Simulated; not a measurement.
SrO with an Sr vacancy: Gradients around a point defect

Defect: an Sr vacancy, cell charge -2, 53 atoms; a supercell of SrO (rock salt type, Fm-3m) built from a structure deposited in the COD, with the ions relaxed around the defect (PBE).

Space group Fm-3m (No. 225); a = 15.3978 Å.

| site | Wyckoff | site symmetry | x | y | z |
| --- | --- | --- | --- | --- | --- |
| Sr1 | 48i | m.m2 | 0.6628 | 0.1628 | 0.0000 |
| Sr4 | 32f | .3m | 0.8338 | 0.1662 | 0.1662 |
| Sr14 | 24e | 4m.m | 0.0000 | 0.5000 | 0.3345 |
| O27 | 32f | .3m | 0.3332 | 0.8332 | 0.8332 |
| O28 | 24e | 4m.m | 0.5000 | 0.0000 | 0.8204 |
| O32 | 48h | m.m2 | 0.8327 | 0.1673 | 0.0000 |
| O53 | 4a | m-3m | 0.0000 | 0.5000 | 0.5000 |

One atom of each set is listed; the run and its k-mesh use a cell of 53 atoms with edges of 10.89, 10.89, 10.89 Å.

The vacancy sits at fractional position (0.5000, 0.0000, 0.0000).

The numbers come from a DFT calculation (r2SCAN, plane waves and PAW, scalar-relativistic, 500 eV cutoff, Γ-centred 2×2×2 k-points, Fermi–Dirac smearing 0.01 eV, cell charge -2).

C_Q = eQV_zz/h, which is 24.18 MHz for Q = 1 b and V_zz = 10²¹ V/m²; η = (V_xx − V_yy)/V_zz.

Moments used: Q(17O) = -25.58 mb; Q(87Sr) = 305.0 mb.

(1) List the sites by distance from the defect with their parameters.

Results:

(1) The run is not spin-polarised.

```
site  atoms alike  distance (Å)  V_zz (10²¹ V/m²)     η  C_Q (MHz)
 O28            6          2.77             -0.91  0.00      0.561
 Sr1           12          3.55             -2.64  0.08      -19.4
 O27            8          4.45             0.064  0.00     -0.040
Sr14            6          5.15             -5.41  0.00      -39.9
 O32           12          5.73              0.35  0.84     -0.218
 Sr4            8          6.29              0.49  0.00       3.63
 O53            1          7.70              0.00     –          0
```

In the pure host every site is cubic and has no gradient, so all of these come from the defect and its images.

The defect repeats with the cell of 53 atoms, so it feels its images. O32, Sr4 and O53 lie about as near to a second image as to the first, so V_zz and η there (zeros too) aren't those beside a lone defect. A uniform background compensates the cell's charge. Without spin–orbit coupling (the program notes it for Sr) the gradients can shift by some per cent, and by up to a factor of two, as the program warns.

Hardware: 1 thread of Intel Xeon Platinum 8488C (Sapphire Rapids) (x86_64; 16 cores open to the job, memory cap 3.0 GiB, no GPU), a shared host with a load of 0.1 a core. Wall time 2.2 min, CPU time 2.2 min, peak memory 2.7 GiB.
